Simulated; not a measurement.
CrF₃, a known structure type with other elements, at an estimated volume

```xyz
4
Lattice="3.8252 0.0000 0.0000 0.0000 3.8252 0.0000 0.0000 0.0000 3.8252" Properties=species:S:1:pos:R:3 pbc="T T T"
Cr    0.0000    0.0000    0.0000
F     1.9126    0.0000    0.0000
F     0.0000    1.9126    0.0000
F     0.0000    0.0000    1.9126
```

Method: PBE, collinear spin; PAW, plane waves to 420 eV, 6×6×6 Γ-centred mesh, fermi-dirac occupations (width 0.0263 eV), atoms fixed.

Magnetic state (reached from a saved solution, and it need not be the lowest): Cr1 up.

Question: Is it stable against the elements?

Answer: -2.60 eV an atom against the elements' usual phases (free molecules for gases, crystals otherwise, with no correction for O₂ or N₂), so it is bound against them; other compounds may still compete. Relaxing would lower it.

Question: Which element gives electrons and which takes them?

Answer: Bader charges in e: Cr +2.03, F -0.68. In the mean Cr gives up most and F takes most.

Question: Is the cell too large or too small?

Answer: The pressure is 1.6 GPa (compression positive), so with the atoms held at these fractions the cell would first expand.

Question: Is there a gap, and of what kind?

Answer: The gap is 0.40 eV, indirect or between spins (the least direct gap found is 0.88 eV).

Question: Describe some of the short contacts.

Answer: Cr–F at 1.91 Å: least valence density 0.59 e/Å³ and ELF 0.07 there. Both are smooth PAW fields, read partly inside the augmentation spheres.

Question: Give the spin moments.

Answer: Cr1 +2.74 μB of spin moment in Bader basins; net size 3.00 μB a cell.

Question: Which orbitals make up the band edges?

Answer: Within 0.7 eV of the edges, the states project mainly on Cr d (72 %) and F p (24 %) below the gap and on Cr d (82 %) above it.

Origin: a known structure type with other elements, at an estimated volume, so it need not be a known compound.

Timing: the run behind this (4 atoms in its input) took 23 s (wall time) on one thread (processor not recorded). The program was a development build.
